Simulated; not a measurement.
# TlBiS2 (I-III-VI2 or I-V-VI2 ordering on rocksalt lattice): testing the settings of optics runs

Aim: run 3 optics inputs for TlBiS2 (I-III-VI2 or I-V-VI2 ordering on rocksalt lattice) as typed, and read from each log whether it ends well.

Method: plane waves, PAW; the settings change from run to run, as each input shows.

1 further run of the same task is left out (it didn't finish). Runs told in other sessions of the task aren't counted.

## Step 1: The structure to begin with

The structure is trigonal, space group R-3m (No. 166). Conventional cell: a = 4.123 Å, b = 4.123 Å, c = 22.255 Å, α = 90.00°, β = 90.00°, γ = 120.00°. Around Tl (site symmetry -3m) lie 6 S at 3.20 Å. Bi (site symmetry -3m) has 6 S at 2.85 Å in its first shell of neighbours. S (site symmetry 3m) has 3 Bi at 2.85 Å and 3 Tl at 3.20 Å in its first shell of neighbours.

As a file:

```
CELL_PARAMETERS angstrom
2.06149 1.19020 7.41825
-2.06149 1.19020 7.41825
0.00000 -2.38040 7.41825
ATOMIC_POSITIONS crystal
Tl 0.00000 0.00000 0.00000
Bi 0.50000 0.50000 0.50000
S 0.23694 0.23694 0.23694
S 0.76306 0.76306 0.76306
```

The cell was relaxed beforehand with r2SCAN; those runs aren't shown. No run includes spin-orbit coupling, which matters for Bi, Tl.

For scale, an earlier run with the standard settings (PBE, 6×6×6, gaussian width 0.1 eV, scissors 0 eV) gave ε∞ 15.25 (xx, yy), 15.84 (zz); tallest peak of ε₂: 33.5 at 3.15 eV.

## Step 2: Run 1

File input.yaml:

```yaml
crystal:
  lattice:
    - [2.0614890848, 1.1902012781, 7.4182535731]
    - [-2.0614890848, 1.1902012781, 7.4182535731]
    - [0.0, -2.3804025561, 7.4182535731]
  atoms:
    - { symbol: Tl, position: [1.0, 0.0, 0.0] }
    - { symbol: Bi, position: [0.5, 0.5, 0.5] }
    - { symbol: S, position: [0.2369377339, 0.2369377339, 0.2369377339] }
    - { symbol: S, position: [0.7630622661, 0.7630622661, 0.7630622661] }
kpoints:
  mp_grid: { grid: [4, 4, 4] }
hamiltonian:
  xc: r2scan
scf:
  occupations: { method: fixed }
output:
  optics:
    e_range: [0, 6]
    de: 0.1
    sigma: 0.15
    scissors: 0.3
    scheme: gaussian
    bands: auto
    kdotp_interpolation: "off"
```

The run is started by

```console
$ dft run input.yaml --threads 4 --pin off --max-ram 3686MiB --backend cpu --events-out ev --progress --plain --runs-dir out
```

The program printed:

```text
Warning: RAYON_NUM_THREADS=4 ignored (pool sized by the plan → 4); use --threads N
basis.fft_grid_basis auto: the FFT boxes are laid along the combinations [[1, 0, -1], [0, 1, -1], [0, 0, 1]] of the cell's own vectors, 4.123, 4.123 and 7.791 Å long. The dense box has 32×32×60 points. Along the cell's own vectors, as sized, it would have 60×60×60, 3.52 times as many. Of the 12 symmetry operations that the crystal satisfies within crystal.symmetry.tolerance (time reversal apart; of a slab, those that keep its plane) the dense box along the cell's own vectors carries 12, and the one as laid loses 8 of those. basis.fft_grid_basis: typed keeps the cell's own vectors: state it where this run's energies or levels are differenced outside the engine with another run's, or held beside a run that keeps those vectors.
Engine: dft, aarch64-unknown-linux-gnu
Pseudopotentials: kind: paw
Pseudopotential: Tl, paw, valence charge 13, recommended cutoff 500 eV (meta_gga), Tl.paw
Pseudopotential: Bi, paw, valence charge 15, recommended cutoff 500 eV (meta_gga), Bi.paw
Pseudopotential: S, paw, valence charge 6, recommended cutoff 500 eV (meta_gga), S.paw
Functional definition: r2SCAN
  parameter k0 = 0.174
  parameter k1 = 0.065
  parameter a1 = 4.9479
  exchange = r2scan_x(k0 = k0, k1 = k1, a1 = a1)
  correlation = r2scan_c
Crystal: 4 atoms, lattice volume = 109.208 Å³
Basis set: ecut = 500 eV, 2793 PW (Γ), FFT grids on a1−a3, a2−a3, a3, exchange–correlation on 128×128×240 points (64 copies of the dense FFT grid, shifted against one another)
Bands: 24, of which v1, the nominal top of the filled ones, is band 20 counted from 1 (19 counted from 0)
Symmetry: 12 space group operations
Space group: R-3m (ITA 166), of the structure as read, at distance tolerance 4.8e-5 Å
k-points: 13 of 64
Non-local potential: Tl, projectors of the file, l = 0: 2, l = 1: 2, l = 2: 2, l = 3: 1
Non-local potential: Bi, projectors of the file, l = 0: 2, l = 1: 2, l = 2: 2, l = 3: 2
Non-local potential: S, projectors of the file, l = 0: 2, l = 1: 2, l = 2: 2
PAW form: soft (Blöchl's): semilocal exchange-correlation on the pseudo side does not see the compensation charge
PAW frozen core: Tl, regenerated for the run's functional (the file was generated under x = pbe(κ = 0.804, μ = 0.2195149727645171), c = pbe(β = 0.06672455060314922))
PAW frozen core: Bi, regenerated for the run's functional (the file was generated under x = pbe(κ = 0.804, μ = 0.2195149727645171), c = pbe(β = 0.06672455060314922))
PAW frozen core: S, regenerated for the run's functional (the file was generated under x = pbe(κ = 0.804, μ = 0.2195149727645171), c = pbe(β = 0.06672455060314922))
PAW one-centre angular grid: Tl, 590 points (default); XC on 160 Gauss nodes
PAW one-centre angular grid: Bi, 590 points (default); XC on 160 Gauss nodes
PAW one-centre angular grid: S, 302 points (default); XC on 160 Gauss nodes
Initial density: superposition of atomic densities (neutral atoms: chi_scale 0, normalization atom), corrected by the library's trained network
Initial wavefunctions: pseudopotential atomic-orbital guess
Functional: x = r2scan, c = r2scan; τ floored in thin density (d = 2e-4 eV/Å³)
SCF iter   1: F=—  HF=-25683.237680 eV  |F-HF|=—  |Δ(HF+E_count)|=         —  Δρ=5.66e-3  dr2=3.15e-2  dr2_τ=1.07e-2  ethr=1.77e-3  ⟨swp⟩=5.0  Hψ=1270  notcnv=0  defer=20
preconditioner: auto → Resta (q_TF=auto, 2.308 Å⁻¹)  ε∞=4.3  [insulator: Δε(μ)=0.713 eV  Ē_g=10.686 eV  n_scr=28 (ndim 8)  ℏωp=19.5 eV  f_vac=0.008  ε∞_Penn≈4.3]
SCF iter   2: F=—  HF=-25683.246613 eV  |F-HF|=—  |Δ(HF+E_count)|=   8.93e-3  Δρ=2.59e-3  dr2=6.21e-3  dr2_τ=4.59e-4  ethr=7.87e-5  ⟨swp⟩=2.0  Hψ=615  notcnv=0  defer=22
SCF iter   3: F=—  HF=-25683.246320 eV  |F-HF|=—  |Δ(HF+E_count)|=   2.92e-4  Δρ=6.74e-4  dr2=3.66e-4  dr2_τ=2.59e-5  ethr=1.55e-5  ⟨swp⟩=2.0  Hψ=510  notcnv=0  defer=23
SCF iter   4: F=—  HF=-25683.246412 eV  |F-HF|=—  |Δ(HF+E_count)|=   9.18e-5  Δρ=1.65e-4  dr2=4.73e-5  dr2_τ=4.04e-6  ethr=9.16e-7  ⟨swp⟩=2.2  Hψ=423  notcnv=0  defer=23
SCF iter   5: F=—  HF=-25683.246415 eV  |F-HF|=—  |Δ(HF+E_count)|=   2.77e-6  Δρ=3.93e-5  dr2=1.78e-6  dr2_τ=5.66e-8  ethr=1.18e-7  ⟨swp⟩=2.0  Hψ=435  notcnv=0  defer=7
SCF iter   6: F=—  HF=-25683.246431 eV  |F-HF|=—  |Δ(HF+E_count)|=   1.59e-5  Δρ=8.64e-6  dr2=1.06e-7  dr2_τ=4.24e-9  ethr=4.45e-9  ⟨swp⟩=2.2  Hψ=509  notcnv=0  defer=2
SCF iter   7: F=—  HF=-25683.246431 eV  |F-HF|=—  |Δ(HF+E_count)|=   3.77e-8  Δρ=2.66e-6  dr2=9.75e-9  dr2_τ=2.91e-10  ethr=2.66e-10  ⟨swp⟩=2.2  Hψ=433  notcnv=0  defer=2
SCF iter   8: F=—  HF=-25683.246431 eV  |F-HF|=—  |Δ(HF+E_count)|=   3.13e-9  Δρ=5.19e-7  dr2=3.43e-10  dr2_τ=2.13e-11  ethr=2.44e-11  ⟨swp⟩=2.0  Hψ=500  notcnv=0  defer=2
SCF iter   9: F=—  HF=-25683.246431 eV  |F-HF|=—  |Δ(HF+E_count)|=  9.46e-11  Δρ=1.19e-7  dr2=1.85e-11  dr2_τ=1.24e-12  ethr=1.00e-12  ⟨swp⟩=2.0  Hψ=529  notcnv=0  defer=2
SCF iter  10: F=-25683.246431 eV  HF=-25683.246431 eV  |F-HF|=3.64e-12  |Δ(HF+E_count)|=  2.18e-11  Δρ=2.77e-8  dr2=8.69e-13  dr2_τ=5.02e-14  ethr=1.00e-12  ⟨swp⟩=5.8  Hψ=1246  notcnv=0
SCF 1 converged in 10 iterations: F = -25683.246431 eV  dr2 = 8.69e-13
NSCF: frozen V_eff on 13 k-points
NSCF: frozen V_eff on 1 k-points
NSCF: frozen V_eff on 1 k-points
NSCF: frozen V_eff on 1 k-points
SCF converged after 10 iterations
Free energy (F): -25683.246431 eV
Harris-Foulkes:  -25683.246431 eV  (|F-HF|=3.64e-12)
Internal energy: -25683.246431 eV  (E = F + TS)
E sigma→0 (E₀):  -25683.246431 eV
Fermi energy:    7.477298 eV
--- Per-component energies (eV) ---
  E_band       = -164.925263
  E_kinetic    = 844.135747
  E_local      = -2862.072009  (includes V_loc(G=0)·N_el)
  E_nonlocal   = 938.784347
  E_hartree    = 983.489241
  E_xc         = -544.149869
  E_vxc        = -503.173461  (∫ρ·V_xc dr)
  E_paw        = -22096.426646  (= ΣΔE_a)
  E_vpaw       = -581.229546  (= ΣTr[D̂ρ^β])
  E_aug_tail   = -0.000250  (compensation charges beyond the density's cutoff)
  E_vtau       = 31.651440  (kinetic-family band-sum trace: ∫τ·v_τ [+ j·A + Jᵃ·Aᵃ] dr)
  E_ewald      = -2948.702766
  E_core_change = 1.695775  (= ΣΔE_core)
  E_smearing   = -0.000000  (= −TS)
  E_closure    = 0.000000  (closes the sum)
  Σ components = -25683.246431   (vs F -25683.246431, Δ=0.00e0)
--- Band table (eV; the first three rows and the last of 13) ---
  k-point 0: bands = ["-16.4236", "-16.4163", "-16.4163", "-16.4033", "-16.4033", "-7.1105", "-5.2871", "-3.7504", "-3.7504", "-3.7069", "-3.6456", "-3.6456", "-1.7334", "2.0126", "5.1804", "5.2350", "5.2350", "5.8202", "5.8202", "7.4773", "8.1967", "9.7028", "9.7028", "13.3083"]
  k-point 1: bands = ["-16.4276", "-16.4151", "-16.4081", "-16.4069", "-16.4001", "-6.5483", "-5.1403", "-3.7588", "-3.6938", "-3.6673", "-3.6566", "-3.6135", "-2.1306", "1.6556", "3.4344", "4.5019", "5.0723", "5.7091", "6.1028", "6.5004", "9.7365", "10.0470", "10.6029", "12.0377"]
  k-point 2: bands = ["-16.4403", "-16.4182", "-16.4085", "-16.4000", "-16.3859", "-5.4089", "-5.2795", "-3.7745", "-3.6681", "-3.6521", "-3.6356", "-3.5469", "-3.1030", "1.7692", "3.0942", "4.0019", "4.6700", "5.2347", "5.5015", "5.5195", "10.1644", "10.4065", "11.1324", "11.9954"]
  k-point 12: bands = ["-16.4236", "-16.4163", "-16.4163", "-16.4033", "-16.4033", "-7.0556", "-5.4495", "-3.7505", "-3.7505", "-3.7061", "-3.6456", "-3.6456", "-1.3466", "1.4379", "5.2809", "5.2809", "5.7387", "5.7387", "5.8121", "6.8338", "8.9630", "9.9430", "9.9430", "11.7681"]
```

Wall time 11 s (4 threads of Arm Neoverse V1, shared host); peak memory 0.73 GiB.

optics.tsv begins:

```
# eps_inf(xx yy zz) = 12.634584 12.634584 13.678770
# eps_inf_bands = all
# eps_inf_summed_bands(xx yy zz) = 12.607675 12.607675 13.651527
# eps_inf_completed(xx yy zz) = 12.634584 12.634584 13.678770
# eps_inf_relative_error = 0.1421
# f_sum_n_eff(xx yy zz) = 43.016965 43.016965 43.036025 of n_electrons = 40.000000
# n_bands = 100
# n_bands_set_by = photon_energy
# valid_up_to_ev = 40.831067
# least_direct_gap_ev = 7.193810e-1 at k(fractional) = 0.000000 0.000000 0.000000, k_point = 0, channel = 0, bands = 19 20 (counted from 0)
```

The dielectric function from optics.tsv (yy equals xx), one row in 2:

```
E (eV)  ε₂ xx  ε₂ zz   ε₁ xx   ε₁ zz
  0.50   0.00   0.00   13.00   14.45
  0.70   0.00   0.10   13.47   15.99
  0.90   0.00   5.10   14.37   19.06
  1.10   0.76   7.24   17.05    9.02
  1.30   8.87   0.83   15.81   10.73
  1.50   2.96   0.21    8.17   12.86
  1.70   0.03   0.45   12.19   14.66
  1.90   0.00   0.22   14.44   16.02
  2.10   0.00   0.00   16.85   18.91
  2.30   0.63   0.12   21.41   24.45
  2.50   8.51  10.48   26.92   39.28
  2.70  20.97  43.27   20.07   18.37
  2.90  11.83  18.32    8.90   -8.65
  3.10   8.92   1.21   15.38    5.50
  3.30  10.66   7.11   20.16   20.11
  3.50  19.22  15.75   29.70   16.43
  3.70  48.69  27.21   14.31   25.30
  3.90  26.46  40.47  -17.67   -7.27
  4.10  11.87  15.37    0.97   -7.33
  4.30  24.79  14.24    1.99   -4.39
  4.50  20.30  13.40  -12.87    0.64
  4.70  14.36  23.73   -8.56   -3.90
  4.90  11.16   9.01  -12.51  -15.05
  5.10   5.09   9.27  -11.39   -3.25
  5.30   2.14   9.70   -7.08  -11.26
  5.50   1.90   2.74   -4.36   -8.60
  5.70   3.37   2.70   -0.42   -3.39
  5.90   7.21   5.74   -3.54   -3.87
```

Tallest peaks of ε₂ (mean of the periodic axes): 28.4 at 2.70 eV, 44.0 at 3.80 eV, 22.0 at 4.40 eV.

## Step 3: Run 2

Changes to input.yaml since step 2:

```diff
@@ -11,5 +11,5 @@
 kpoints:
-  mp_grid: { grid: [4, 4, 4] }
+  mp_grid: { grid: [6, 6, 6] }
 hamiltonian:
-  xc: r2scan
+  xc: pbesol
 scf:
@@ -18,8 +18,8 @@
   optics:
-    e_range: [0, 6]
-    de: 0.1
-    sigma: 0.15
-    scissors: 0.3
-    scheme: gaussian
-    bands: auto
+    e_range: [2, 15]
+    de: 0.2
+    sigma: 0.05
+    scissors: 1.5
+    scheme: fermi_dirac
+    bands: { spectra_wanted_up_to: 15 }
     kdotp_interpolation: "off"
```

The run is started by

```console
$ dft run input.yaml --threads 4 --pin off --max-ram 3686MiB --backend cpu --events-out ev --progress --plain --runs-dir out
```

The program printed:

```text
Warning: RAYON_NUM_THREADS=4 ignored (pool sized by the plan → 4); use --threads N
basis.fft_grid_basis auto: the FFT boxes are laid along the combinations [[1, 0, -1], [0, 1, -1], [0, 0, 1]] of the cell's own vectors, 4.123, 4.123 and 7.791 Å long. The dense box has 30×30×54 points. Along the cell's own vectors, as sized, it would have 54×54×54, 3.24 times as many. Of the 12 symmetry operations that the crystal satisfies within crystal.symmetry.tolerance (time reversal apart; of a slab, those that keep its plane) the dense box along the cell's own vectors carries 12, and the one as laid loses 8 of those. basis.fft_grid_basis: typed keeps the cell's own vectors: state it where this run's energies or levels are differenced outside the engine with another run's, or held beside a run that keeps those vectors.
[... 2 set-up lines as earlier in the session ...]
Pseudopotential: Tl, paw, valence charge 13, recommended cutoff 420 eV (normal), Tl.paw
Pseudopotential: Bi, paw, valence charge 15, recommended cutoff 420 eV (normal), Bi.paw
Pseudopotential: S, paw, valence charge 6, recommended cutoff 420 eV (normal), S.paw
Functional definition: PBEsol
  exchange = pbesol_x
  correlation = pbesol_c
Crystal: 4 atoms, lattice volume = 109.208 Å³
Basis set: ecut = 420 eV, 2113 PW (Γ), FFT grids on a1−a3, a2−a3, a3
Bands: 24, of which v1, the nominal top of the filled ones, is band 20 counted from 1 (19 counted from 0)
[... 2 set-up lines as earlier in the session ...]
k-points: 32 of 216
[... 4 set-up lines as earlier in the session ...]
PAW frozen core: Tl, regenerated for the run's functional, and the local potential with it (the file was generated under x = pbe(κ = 0.804, μ = 0.2195149727645171), c = pbe(β = 0.06672455060314922))
PAW frozen core: Bi, regenerated for the run's functional, and the local potential with it (the file was generated under x = pbe(κ = 0.804, μ = 0.2195149727645171), c = pbe(β = 0.06672455060314922))
PAW frozen core: S, regenerated for the run's functional, and the local potential with it (the file was generated under x = pbe(κ = 0.804, μ = 0.2195149727645171), c = pbe(β = 0.06672455060314922))
PAW one-centre angular grid: Tl, 590 points (default); XC on 64 Gauss nodes
PAW one-centre angular grid: Bi, 590 points (default); XC on 64 Gauss nodes
PAW one-centre angular grid: S, 110 points (default); XC on 64 Gauss nodes
[... 2 set-up lines as earlier in the session ...]
Functional: x = pbesol(κ = 0.804, μ = 0.12345679012345678), c = pbesol(β = 0.046)
SCF iter   1: F=—  HF=-25309.154321 eV  |F-HF|=—  |Δ(HF+E_count)|=         —  Δρ=4.66e-3  dr2=4.52e-2  ethr=1.77e-3  ⟨swp⟩=4.9  Hψ=3093  notcnv=0  defer=59
preconditioner: auto → Resta (q_TF=auto, 2.308 Å⁻¹)  ε∞=4.8  [insulator: Δε(μ)=0.314 eV  Ē_g=9.944 eV  n_scr=28 (ndim 8)  ℏωp=19.5 eV  f_vac=0.008  ε∞_Penn≈4.8]
SCF iter   2: F=—  HF=-25309.140854 eV  |F-HF|=—  |Δ(HF+E_count)|=   1.35e-2  Δρ=1.39e-3  dr2=3.25e-3  ethr=1.13e-4  ⟨swp⟩=2.2  Hψ=1269  notcnv=0  defer=60
SCF iter   3: F=—  HF=-25309.140019 eV  |F-HF|=—  |Δ(HF+E_count)|=   8.35e-4  Δρ=4.50e-4  dr2=2.55e-4  ethr=8.13e-6  ⟨swp⟩=2.9  Hψ=1457  notcnv=0  defer=60
SCF iter   4: F=—  HF=-25309.140024 eV  |F-HF|=—  |Δ(HF+E_count)|=   5.24e-6  Δρ=1.52e-4  dr2=2.83e-5  ethr=6.37e-7  ⟨swp⟩=2.1  Hψ=1087  notcnv=0  defer=41
SCF iter   5: F=—  HF=-25309.140047 eV  |F-HF|=—  |Δ(HF+E_count)|=   2.24e-5  Δρ=2.52e-5  dr2=8.88e-7  ethr=7.08e-8  ⟨swp⟩=2.0  Hψ=997  notcnv=0  defer=3
SCF iter   6: F=—  HF=-25309.140042 eV  |F-HF|=—  |Δ(HF+E_count)|=   4.42e-6  Δρ=6.75e-6  dr2=5.25e-8  ethr=2.22e-9  ⟨swp⟩=2.0  Hψ=1214  notcnv=0  defer=2
SCF iter   7: F=—  HF=-25309.140042 eV  |F-HF|=—  |Δ(HF+E_count)|=   4.57e-8  Δρ=1.59e-6  dr2=2.43e-9  ethr=1.31e-10  ⟨swp⟩=2.0  Hψ=1218  notcnv=0  defer=2
SCF iter   8: F=—  HF=-25309.140042 eV  |F-HF|=—  |Δ(HF+E_count)|=   4.25e-9  Δρ=2.56e-7  dr2=1.06e-10  ethr=6.06e-12  ⟨swp⟩=2.0  Hψ=1246  notcnv=0  defer=2
SCF iter   9: F=-25309.140042 eV  HF=-25309.140042 eV  |F-HF|=3.64e-12  |Δ(HF+E_count)|=  8.73e-11  Δρ=6.04e-8  dr2=5.56e-12  ethr=1.00e-12  ⟨swp⟩=5.2  Hψ=3160  notcnv=0
SCF 1 converged in 9 iterations: F = -25309.140042 eV  dr2 = 5.56e-12
NSCF: frozen V_eff on 32 k-points
NSCF: frozen V_eff on 1 k-points
NSCF: frozen V_eff on 1 k-points
NSCF: frozen V_eff on 1 k-points
SCF converged after 9 iterations
Free energy (F): -25309.140042 eV
Harris-Foulkes:  -25309.140042 eV  (|F-HF|=3.64e-12)
Internal energy: -25309.140042 eV  (E = F + TS)
E sigma→0 (E₀):  -25309.140042 eV
Fermi energy:    7.480689 eV
--- Per-component energies (eV) ---
  E_band       = -145.525006
  E_kinetic    = 843.628202
  E_local      = -2860.879671  (includes V_loc(G=0)·N_el)
  E_nonlocal   = 941.702431
  E_hartree    = 979.106746
  E_xc         = -571.383941
  E_vxc        = -460.642882  (∫ρ·V_xc dr)
  E_paw        = -21692.862533  (= ΣΔE_a)
  E_vpaw       = -567.546144  (= ΣTr[D̂ρ^β])
  E_aug_tail   = -0.000426  (compensation charges beyond the density's cutoff)
  E_ewald      = -2948.702766
  E_core_change = 0.251916  (= ΣΔE_core)
  E_smearing   = -0.000000  (= −TS)
  E_closure    = 0.000000  (closes the sum)
  Σ components = -25309.140042   (vs F -25309.140042, Δ=0.00e0)
--- Band table (eV; the first three rows and the last of 32) ---
  k-point 0: bands = ["-15.4678", "-15.4617", "-15.4617", "-15.4489", "-15.4489", "-6.4995", "-4.6556", "-3.2200", "-3.2200", "-3.1764", "-3.1205", "-3.1205", "-1.4861", "2.0516", "5.3268", "5.3994", "5.3994", "5.9726", "5.9726", "7.4807", "7.8613", "9.4654", "9.4654", "12.8719"]
  k-point 1: bands = ["-15.4678", "-15.4620", "-15.4564", "-15.4517", "-15.4479", "-6.2492", "-4.5849", "-3.2207", "-3.1915", "-3.1557", "-3.1258", "-3.1045", "-1.6110", "1.7858", "4.3921", "4.9785", "5.3242", "5.9383", "6.0795", "6.7185", "8.9563", "9.9556", "10.2424", "11.7116"]
  k-point 2: bands = ["-15.4786", "-15.4607", "-15.4546", "-15.4484", "-15.4369", "-5.5593", "-4.4696", "-3.2365", "-3.1435", "-3.1264", "-3.1218", "-3.0797", "-2.2161", "1.9035", "3.0083", "4.3994", "5.0961", "5.7597", "5.7948", "6.2730", "9.4212", "9.8871", "10.6511", "11.5925"]
  k-point 31: bands = ["-15.4678", "-15.4617", "-15.4617", "-15.4489", "-15.4489", "-6.4458", "-4.8264", "-3.2201", "-3.2201", "-3.1758", "-3.1205", "-3.1205", "-1.1023", "1.5431", "5.4435", "5.4435", "5.8286", "5.8900", "5.8900", "6.8408", "8.7186", "9.7080", "9.7080", "11.2960"]
```

It took 9.2 s on 4 threads of Arm Neoverse V1, shared host; peak memory 0.56 GiB.

optics.tsv begins:

```
# eps_inf(xx yy zz) = 11.112294 11.112294 12.139602
# eps_inf_bands = all
# eps_inf_summed_bands(xx yy zz) = 10.986612 10.986612 12.015009
# eps_inf_completed(xx yy zz) = 11.112294 11.112294 12.139602
# eps_inf_relative_error = 0.0513
# f_sum_n_eff(xx yy zz) = 26.508713 26.508713 26.617132 of n_electrons = 40.000000
# n_bands = 53
# n_bands_set_by = photon_energy
# valid_up_to_ev = 22.041324
# least_direct_gap_ev = 3.805644e-1 at k(fractional) = 0.000000 0.000000 0.000000, k_point = 0, channel = 0, bands = 19 20 (counted from 0)
```

The dielectric function from optics.tsv (yy equals xx), one row in 5 (narrow peaks fall between the rows):

```csv
E (eV),ε₂ xx,ε₂ zz,ε₁ xx,ε₁ zz
2.00,0.46,3.84,15.75,7.70
3.00,3.36,12.60,19.34,22.23
4.00,16.23,12.60,30.25,16.84
5.00,22.79,25.69,-13.26,-14.38
6.00,7.74,4.28,-8.33,-6.57
7.00,3.92,2.95,-4.44,-4.39
8.00,2.08,1.39,-1.35,-1.64
9.00,4.05,4.79,0.09,0.34
10.00,3.37,1.76,-0.39,-2.12
11.00,2.58,4.59,-2.14,-1.45
12.00,1.08,1.62,-1.02,-1.19
13.00,1.50,1.00,-1.36,-0.97
14.00,1.20,1.31,-0.62,-0.61
15.00,0.95,0.68,-0.70,-0.91
```

Tallest peaks of ε₂ (mean of the periodic axes): 15.1 at 3.40 eV, 44.7 at 4.40 eV, 13.5 at 5.40 eV.

[end of part 1 of 2]
